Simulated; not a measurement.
All numbers below come from DFT PBE, scalar-relativistic, plane waves, PAW. All cells share a 420 eV cutoff and Γ-centred k meshes spaced at most about 0.3 Å⁻¹ (about 0.25 or finer for metals, 2π included). No spin polarisation.

Each guess is relaxed in cell and atoms at zero pressure, on a coarse mesh first where it starts far from rest and then on a converged one. The steps can't lower the symmetry of the start, but it can rise. Energies are static (0 K, no zero-point motion).

Two unrelaxed guesses for Ga3AsN2:

A.

```cif
data_structure
_symmetry_space_group_name_H-M 'P3m1'
_symmetry_Int_Tables_number 156
_cell_length_a 3.6135
_cell_length_b 3.6135
_cell_length_c 8.8512
_cell_angle_alpha 90.000
_cell_angle_beta 90.000
_cell_angle_gamma 120.000
_cell_volume 100.09
loop_
_atom_site_label
_atom_site_type_symbol
_atom_site_symmetry_multiplicity
_atom_site_Wyckoff_symbol
_atom_site_fract_x
_atom_site_fract_y
_atom_site_fract_z
_atom_site_occupancy
Ga1 Ga 1 a 0.00000 0.00000 0.00000 1
Ga2 Ga 1 b 0.33333 0.66667 0.66667 1
Ga3 Ga 1 c 0.66667 0.33333 0.33333 1
As1 As 1 b 0.33333 0.66667 0.91667 1
N1 N 1 c 0.66667 0.33333 0.58333 1
N2 N 1 a 0.00000 0.00000 0.25000 1
```

B.

```cif
data_structure
_symmetry_space_group_name_H-M 'P-3m1'
_symmetry_Int_Tables_number 164
_cell_length_a 3.6135
_cell_length_b 3.6135
_cell_length_c 8.8512
_cell_angle_alpha 90.000
_cell_angle_beta 90.000
_cell_angle_gamma 120.000
_cell_volume 100.09
loop_
_atom_site_label
_atom_site_type_symbol
_atom_site_symmetry_multiplicity
_atom_site_Wyckoff_symbol
_atom_site_fract_x
_atom_site_fract_y
_atom_site_fract_z
_atom_site_occupancy
Ga1 Ga 2 d 0.66667 0.33333 0.83333 1
Ga2 Ga 1 b 0.00000 0.00000 0.50000 1
As1 As 1 a 0.00000 0.00000 0.00000 1
N1 N 2 d 0.33333 0.66667 0.66667 1
```

**Question.** Which guess leads to the lower structure, and by how much?

**Answer.** A ends lower, by 0.31 eV/atom. A: P3m1 at 16.7 Å³/atom → P3m1 at 15.3 Å³/atom; B: P-3m1 at 16.7 Å³/atom → P-3m1 at 13.0 Å³/atom. Counting As or N atoms around Ga (for each partner element, those within 1.25 times its shortest distance or 1.15 times the sum of covalent radii, where it is the nearest in units of that sum or under 1.3), the end of A has Ga 4 and the end of B has Ga 6. End of A. Conventional cell: a = 3.468 Å, c = 8.795 Å. Around Ga on its first site lie 1 N at 1.96 Å and 3 As at 2.34 Å; around As lie 3 Ga at 2.34 Å and 1 Ga at 2.50 Å; around N on its first site lie 4 Ga at 1.98–2.08 Å; 3 more sites not described. End of B. Conventional cell: a = 3.184 Å, c = 8.857 Å. Ga on a site of symmetry 3m is surrounded by 3 N at 2.17 Å and 3 As at 2.72 Å; As has 6 Ga at 2.72 Å; N has 6 Ga at 2.17–2.24 Å; 1 more site not described.

Cells without such a test can be saddle points. Shaken at random and relaxed again, the end of B came back. Neither end is the lowest form computed: that has As and N ordered on zinc blende sites, space group I-4m2 (No. 119) and lies 42 meV/atom below the better end. Some candidate types were left out of the draw beforehand, so a known form may be missing.
